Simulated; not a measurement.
SiC (honeycomb monolayer), relaxed with r2SCAN. The sheet's in-plane cell has a = 3.078 Å, b = 3.078 Å (γ = 120.0°), and its outermost atoms lie 0.00 Å apart along the normal. Si has 3 C at 1.78 Å; C has 3 Si at 1.78 Å.

```
CELL_PARAMETERS angstrom
3.07845 0.00000 0.00000
-1.53922 2.66601 0.00000
0.00000 0.00000 24.60000
ATOMIC_POSITIONS crystal
Si 0.33333 0.66667 0.33333
C 0.66667 0.33333 0.33333
```
Two periodic directions, a and b.

4 runs of a PAW code on this cell differ in the functional (and in the settings that go with it). Levels are in eV from each run's valence top; v1 is the last filled band, c1 the first empty one.

Run A, mean stress 0.0 N/m (compression positive):
```tsv
point	v2	v1	c1	c2
Γ	-1.37	-1.37	3.47	5.14
M	-2.98	-0.73	2.87	4.41
K	-5.91	0.00	2.92	7.42
```

Run B, mean stress +1.4 N/m (compression positive):
```tsv
point	v2	v1	c1	c2
Γ	-1.31	-1.31	3.09	4.70
M	-2.85	-0.70	2.58	3.94
K	-5.70	0.00	2.62	6.94
```

Run C, mean stress -1.0 N/m (compression positive):
```tsv
point	v2	v1	c1	c2
Γ	-1.32	-1.32	3.10	4.92
M	-2.86	-0.71	2.51	3.87
K	-5.73	0.00	2.56	6.80
```

Run D, mean stress -0.4 N/m (compression positive):
```tsv
point	v2	v1	c1	c2
Γ	-1.60	-1.60	4.53	5.80
M	-3.29	-0.80	4.08	5.67
K	-6.40	0.00	4.17	8.52
```

Question: Match the runs to LDA, PBE, r2SCAN, PBE0.

Answer: A is r2SCAN, B is PBE, C is LDA, D is PBE0. In order of the gap: LDA 2.51, PBE 2.58, r2SCAN 2.87, PBE0 4.08 eV. The stress vanishes for r2SCAN, which relaxed the cell.

The calculation is spin-unpolarised, and the structure need not be a phase that has been made.

The program warns that its thresholds are loose for a hybrid's stress.

The meshes of the hybrids are coarse, so their gaps aren't converged to the digits shown.

Wall time of the runs with 2 atoms in the input: LDA single point, 2.1 s on 2 threads; PBE band structure, 3 s on 2 threads; r2SCAN single point, 4.7 s on 2 threads; r2SCAN relaxation, 16 s on one NVIDIA H100 GPU, with 2 threads; PBE relaxation, 27 s on one NVIDIA H100 GPU, with 2 threads; PBE0 single point, 56 s on one NVIDIA H100 GPU, with 2 threads. They ran on 2 threads of AMD EPYC 7R13 (Zen 3), plus one NVIDIA H100 GPU for 3 of the runs. This isn't a like-for-like benchmark. The hosts were shared, so the times are rough. The program was a development build.
